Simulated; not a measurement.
Structure optimisation: titanium, beta-Sn type

Computed with DFT, r2SCAN, plane waves (500 eV) with PAW, scalar-relativistic. (PAW data from PBE, frozen cores regenerated.)

k-point mesh 13×13×9, Fermi-Dirac smearing 0.1 eV, no spin polarisation. Cell and atoms relax.

Starting structure:

```yaml
crystal:
  lattice:
    - [-2.57022, 2.57022, 1.40334]
    - [2.57022, -2.57022, 1.40334]
    - [2.57022, 2.57022, -1.40334]
  atoms:
    - { symbol: Ti, position: [0.00000, 0.00000, 0.00000] }
    - { symbol: Ti, position: [0.75000, 0.25000, 0.50000] }
```

Task: The pressure at the start is -6.2 GPa. By how much does the volume change?

Result: From 18.54 to 17.32 Å³ per atom, -6.6 %. The final cell has a = 2.936 Å, c = 4.641 Å (c/a = 1.581).

The cell has left the beta-Sn structure type; it ends in P6_3/mmc.

Task: How much energy does the relaxation gain?

Result: 480.6 meV per atom.

Path of the relaxation (the plane waves are chosen anew near the end, which can shift the energy a little):

```tsv
step	E − E(final) (meV/atom)	V (Å³/atom)	P (GPa)	max force (eV/Å)
0	480.61	18.541	-6.20	0.000
1	454.93	16.768	2.86	0.001
2	448.76	17.229	-0.12	0.000
3	448.36	17.204	-0.06	0.000
4	448.12	17.186	0.02	0.000
5	446.75	17.176	0.05	0.005
6	420.71	17.077	0.29	0.024
7	367.35	16.913	1.06	0.042
8	293.65	16.768	2.27	0.068
9	206.64	16.670	3.29	0.058
10	141.78	16.726	3.09	0.044
11	101.99	16.844	2.41	0.080
12	65.59	17.061	0.68	0.100
13	35.22	17.082	0.09	0.033
14	32.31	17.089	-0.46	0.008
15	31.55	17.060	0.04	0.020
16	31.42	17.062	-0.01	0.002
17	9.80	17.062	1.79	0.005
18	1.23	17.203	0.82	0.001
19	0.20	17.333	-0.06	0.002
20	0.16	17.322	0.01	0.001
21	0.00	17.322	0.02	0.001
22	0.00	17.324	0.00	0.000
23	0.00	17.324	0.00	0.000
```

The k-point mesh keeps fewer symmetry operations than the starting structure has, so the cell can leave it.

The r2SCAN relaxation behind this (2 atoms in its input) took 15 min of wall time on one thread of Intel Xeon Platinum 8259CL (Skylake/Cascade Lake). The command was `dft run input.yaml --threads 1 --pin off --max-ram 3584MiB --backend cpu --events-out ev --progress --plain --runs-dir out`. The host was shared, so the time is rough. The program was a development build.
